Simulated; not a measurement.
# WS2: how the settings move a single-point run

Aim: see which settings change the result for WS2, by how much, and at what cost. The cell is built on a prototype (CdCl2 type) and needn't be the phase found in nature.

Program: an electronic-structure code. Level of theory: reference: DFT, PBE, plane waves, PAW. These are calculated values, not measurements.

8 further runs of the same task are left out: 1 for a known fault of the program, 7 that didn't finish.

## Step 1: Starting point

Symmetry: R-3m, No. 166, trigonal system. The conventional cell has a = 3.197 Å, b = 3.197 Å, c = 18.261 Å, α = 90.00°, β = 90.00°, γ = 120.00°. W (site symmetry -3m) has 6 S at 2.42 Å as nearest neighbours. S (site symmetry 3m) is surrounded by 3 W at 2.42 Å.

Coordinates:

```cif
data_structure
_symmetry_space_group_name_H-M 'P 1'
_symmetry_Int_Tables_number 1
_cell_length_a 6.3608
_cell_length_b 6.3608
_cell_length_c 6.3608
_cell_angle_alpha 29.111
_cell_angle_beta 29.111
_cell_angle_gamma 29.111
_cell_volume 53.89
loop_
_atom_site_label
_atom_site_type_symbol
_atom_site_fract_x
_atom_site_fract_y
_atom_site_fract_z
_atom_site_occupancy
W1 W 0.00000 0.00000 0.00000 1
S1 S 0.24773 0.24773 0.24773 1
S2 S 0.75227 0.75227 0.75227 1
```

## Step 2: The reference run

File input.yaml:

```yaml
crystal:
  lattice:
    - [1.5985959938, 0.9229498273, 6.0871025276]
    - [-1.5985959938, 0.9229498273, 6.0871025276]
    - [0.0, -1.8458996547, 6.0871025276]
  atoms:
    - { symbol: W, position: [0.0, 0.0, 0.0] }
    - { symbol: S, position: [0.2477300233, 0.2477300233, 0.2477300233] }
    - { symbol: S, position: [0.7522699767, 0.7522699767, 0.7522699767] }
kpoints:
  mp_grid: { grid: [6, 6, 6] }
hamiltonian:
  xc: pbe
scf:
  occupations: { method: fermi_dirac, width: 0.02 }
  n_extra_bands: 4
output:
  forces: true
  stress: true
  eigenvalues: true
```

Run with:

```console
$ dft run input.yaml --threads 4 --pin off --max-ram 3686MiB --backend cpu --events-out ev --progress --plain --runs-dir out
```

## Step 3: Variant: ecutwfc 750

Changes to input.yaml since step 2:

```diff
@@ -20 +20,3 @@
   eigenvalues: true
+basis:
+  ecutwfc: 750
```

## Step 4: Changing settings: xc_grid 1

Changes to input.yaml since step 2:

```diff
@@ -20 +20,3 @@
   eigenvalues: true
+basis:
+  xc_grid: 1
```

## Step 5: Variant: preconditioner none

Changes to input.yaml since step 2:

```diff
@@ -16,2 +16,3 @@
   n_extra_bands: 4
+  mixing: { preconditioner: none }
 output:
```

## Step 6: The same system, input altered

Changes to input.yaml since step 2:

```diff
@@ -15,3 +15,3 @@
   occupations: { method: fermi_dirac, width: 0.02 }
-  n_extra_bands: 4
+  n_extra_bands: 0
 output:
```

## Step 8: Changed: mp_grid.grid [3, 3, 3]

Changes to input.yaml since step 2:

```diff
@@ -10,3 +10,3 @@
 kpoints:
-  mp_grid: { grid: [6, 6, 6] }
+  mp_grid: { grid: [3, 3, 3] }
 hamiltonian:
```

## Step 9: Changing settings: mp_grid.grid [2, 2, 2]

Changes to input.yaml since step 2:

```diff
@@ -10,3 +10,3 @@
 kpoints:
-  mp_grid: { grid: [6, 6, 6] }
+  mp_grid: { grid: [2, 2, 2] }
 hamiltonian:
```

(Steps that only read results are left out.)

Before running it: what results should come out? Wanted: for each run, ending; energy change; pressure; gap; force.

As calculated:

```csv
run,ending,energy change,pressure (GPa),gap (eV),force (eV/Å),cycles,time
reference,converged,0,3.1,0.00,0.16,6,2.8 s
1: ecutwfc 750,converged,-0.7 meV/atom,3.1,0.00,0.16,6,4.3 s
2: xc_grid 1,converged,0.0 meV/atom,3.1,0.00,0.16,6,2.7 s
3: preconditioner none,converged,0.0 meV/atom,3.1,0.00,0.16,7,2.3 s
4: n_extra_bands 0,refused,-,-,-,-,-,0.29 s
"5: mp_grid.grid [3, 3, 3]",converged,-30.6 meV/atom,4.0,0.00,0.47,7,1.5 s
"6: mp_grid.grid [2, 2, 2]",converged,+302.8 meV/atom,3.6,0.00,0.21,8,1.1 s
```

Residual by cycle in the longest SCF loop of each run; runs are numbered as in the table. The quantity is the density residual dr2, in eV.

```csv
cycle,reference,run 1,run 2,run 3,run 5,run 6
1,0.0197,0.0198,0.0197,0.0197,0.0778,0.112
2,0.0228,0.0231,0.0228,0.0656,0.227,0.0247
3,2.3e-4,2.3e-4,2.3e-4,0.00166,0.0151,0.0182
4,5.6e-6,5.7e-6,5.6e-6,6.3e-5,2.0e-4,0.00606
5,1.4e-7,1.8e-7,1.5e-7,2.8e-6,9.1e-5,2.7e-4
6,2.0e-8,2.5e-8,2.0e-8,1.1e-7,3.6e-6,4.9e-6
7,-,-,-,2.6e-9,6.1e-8,1.3e-7
8,-,-,-,-,-,2.0e-9
```

Of the converged runs whose energies compare with the reference's, «mp_grid.grid [2, 2, 2]» moves the energy most (+302.8 meV/atom). Of the variants the dearest is «ecutwfc 750» (4.3 s), the cheapest «mp_grid.grid [2, 2, 2]» (1.1 s), on a shared host. The reference leaves spin out although W can carry a moment, so its state need not be the lowest. 1 of the 6 altered inputs did not end normally.

Timing: 6 of the runs behind this (inputs of 3 atoms) took 1.1 to 4.3 s of wall time each (median 2.5 s), on 4 threads (processor not recorded). Among them: PBE single point, 2.8 s. The program was a development build.
